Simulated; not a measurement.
**Relaxing thallium (dhcp)**

The calculation used an electronic-structure code, DFT, BLYP, plane waves (420 eV) with PAW, scalar-relativistic. The PAW files were generated under PBE, with cores re-solved for the functional.

k-point mesh 11×11×3, Fermi-Dirac smearing 0.1 eV, no spin polarisation. Cell and atoms relax.

Starting structure:

```yaml
crystal:
  lattice:
    - [3.4099606388, 0.0, 0.0]
    - [-1.7049803194, 2.9531125391, 0.0]
    - [0.0, 0.0, 11.1369314463]
  atoms:
    - { symbol: Tl, position: [0.0, 0.0, 0.0] }
    - { symbol: Tl, position: [0.0, 0.0, 0.5] }
    - { symbol: Tl, position: [0.3333333333, 0.6666666667, 0.25] }
    - { symbol: Tl, position: [0.6666666667, 0.3333333333, 0.75] }
hamiltonian:
  xc: blyp
  pseudopotentials:
    kind: paw
    paw:
      Tl: "pseudopotentials/Tl.paw"
basis:
  ecutwfc: 420
  fft_grid_basis: typed
kpoints:
  mp_grid: { grid: [11, 11, 3], shift: [0, 0, 0] }
magnetization:
  spin_polarized: false
scf:
  occupations: { method: fermi_dirac, width: 0.1 }
relax:
  max_steps: 60
  f_tol: 0.01
  cell: {}
```

Problem. What cell does the relaxation end in?

Solution. P6_3/mmc with a = 3.724 Å, c = 11.782 Å (c/a = 3.164); 35.37 Å³ per atom against 28.04 at the start (26.1 %).

Problem. How much energy does the relaxation gain?

Solution. 139.3 meV per atom.

Path of the relaxation (the plane waves are chosen anew near the end, which can shift the energy a little):

| step | E − E(final) (meV/atom) | V (Å³/atom) | P (GPa) | max force (eV/Å) |
| --- | --- | --- | --- | --- |
| 0 | 139.29 | 28.037 | 7.78 | 0.000 |
| 1 | 19.73 | 32.260 | 2.11 | 0.000 |
| 2 | 3.70 | 34.172 | 0.67 | 0.000 |
| 3 | 1.29 | 35.173 | 0.09 | 0.000 |
| 4 | 1.14 | 35.374 | -0.02 | 0.000 |
| 5 | 1.07 | 35.436 | -0.04 | 0.000 |
| 6 | 1.01 | 35.368 | 0.00 | 0.000 |
| 7 | 0.00 | 35.368 | 0.01 | 0.000 |

Cost: the BLYP relaxation behind this (4 atoms in its input) needed 9.1 s (wall time) on 2 threads (processor not recorded). The program was a development build.
